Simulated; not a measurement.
**Be2CdTe3: which arrangement of Be and Cd?**

All numbers below come from DFT PBE, scalar-relativistic, plane waves, PAW. All cells share a 420 eV cutoff and Γ-centred k meshes spaced about 0.3 Å⁻¹ or finer (0.25 for metals, 2π included). No spin polarisation.

Temperature and zero-point effects are left out. Each row is a relaxed arrangement of Be and Cd on shared sites of the zinc blende type. The column n gives the unlike atoms among the 12 nearest shared sites, averaged over those sites; energies count from the lowest row.

```csv
row,space group,source,atoms,n (of 12),V (Å³/atom),gap on mesh (eV),ΔE (meV/atom)
1,P3m1 (No. 156),invented,6,4.00,26.85,1.52,53.0
2,I-4m2 (No. 119),invented,6,5.33,26.74,1.81,?
3,Imm2 (No. 44),invented,6,6.67,26.51,1.76,0.0
```

The cell of row 2:

```cif
data_structure
_symmetry_space_group_name_H-M 'I-4m2'
_symmetry_Int_Tables_number 119
_cell_length_a 4.1725
_cell_length_b 4.1725
_cell_length_c 18.4303
_cell_angle_alpha 90.000
_cell_angle_beta 90.000
_cell_angle_gamma 90.000
_cell_volume 320.86
loop_
_atom_site_label
_atom_site_type_symbol
_atom_site_symmetry_multiplicity
_atom_site_Wyckoff_symbol
_atom_site_fract_x
_atom_site_fract_y
_atom_site_fract_z
_atom_site_occupancy
Be1 Be 4 e 0.50000 0.50000 0.17521 1
Cd1 Cd 2 a 0.00000 0.00000 0.00000 1
Te1 Te 4 f 0.50000 0.00000 0.39744 1
Te2 Te 2 c 0.00000 0.50000 0.25000 1
```

**Question.** Take rows 1 and 3 to fix a model with nearest pairs alone, and estimate the missing value.

**Answer.** The slope is (0.0 − 53.0)/(6.67 − 4.00) = -19.9 meV/atom for each unlike neighbour. At n = 5.33 that gives 53.0 + (-19.9) × (5.33 − 4.00) = 26.5 meV/atom. The computed value is 19.5 meV/atom, so the model is off by +7.0. For this one row the model comes near; strain from unlike sizes and farther pairs are left out.

Spin–orbit coupling, which can matter for Te, is left out. Kohn–Sham gaps at this level usually fall short of measured ones. The missing spin–orbit coupling can work the other way here. The lowest form computed is outside the table: Cmc2_1, 10 meV/atom below the lowest row. Only small cells were tried; in real samples the shared sites are often disordered. Some types were kept out of the candidates beforehand, so the set may lack a known form.

Run times: 8 of the runs behind this (PBE cell relaxation; inputs of 6 to 12 atoms) took 41 s to 5.3 min of wall time each (median 2.7 min), on one thread of Arm Neoverse V2. Launch command: `dft run input.yaml --threads 1 --pin off --max-ram 2560MiB --backend cpu --events-out ev --progress --plain --runs-dir out`. The hosts were shared with other jobs. The program was a development build.
